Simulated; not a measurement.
## Structure relaxation of CaNb3

Computed with DFT PBE, scalar-relativistic, plane waves, PAW. Cutoff 420 eV, Γ-centred k mesh, Gaussian smearing, no spin polarisation in the final step.

CaNb3 was placed on the Cu3Au (L1_2) structure type (Pm-3m, No. 221), with Ca in place of Au, Nb in place of Cu, at a guessed volume.

```
Ca Nb
1.0
     4.19995    0.00000    0.00000
     0.00000    4.19995    0.00000
     0.00000    0.00000    4.19995
Ca Nb
1 3
Direct
  0.00000 0.00000 0.00000
  0.00000 0.50000 0.50000
  0.50000 0.00000 0.50000
  0.50000 0.50000 0.00000
```

Cell and atoms relax at zero pressure; the relaxation can't lower the symmetry of the start. After a coarse first stage the cell is made exact in the group found at 0.06 Å.

Energies over the elements count from the elements' standard structures at the same level, with no empirical corrections.

**Question.** Describe the relaxed structure.

**Answer.** It keeps Pm-3m (No. 221). The result has the Cu3Au (L1_2) structure. Conventional cell: a = 4.352 Å. Ca is coordinated by 12 Nb at 3.08 Å; around Nb lie 4 Ca at 3.08 Å and 8 Nb at 3.08 Å.

Space group Pm-3m (No. 221). a = 4.352 Å, b = 4.352 Å, c = 4.352 Å, α = 90.00°, β = 90.00°, γ = 90.00°
```csv
atom,site,symmetry,x,y,z
Ca,1a,m-3m,0.0000,0.0000,0.0000
Nb,3c,4/mm.m,0.0000,0.5000,0.5000
```

**Question.** What are its volume, energy, density and gap?

**Answer.** The volume per atom is 20.60 Å³, the density is 6.42 g/cm³ and the energy over the elements is 0.75 eV/atom. The gap on the 10×10×10 mesh is 0 eV (a metal).

The final run used a 10×10×10 mesh on its 4-atom cell and 0.10 eV smearing. For metals, differences of a few meV/atom aren't resolved. A later test with randomly moved atoms lowered the energy by 301 meV/atom on a coarse mesh, so it isn't stable against such moves and is likely a saddle point held by symmetry. The steps took of the order of 14 core-seconds in all.

Cost: 6 runs of about 15 core-minutes in all, on AMD EPYC 9R45 (Zen 5) (shared hosts).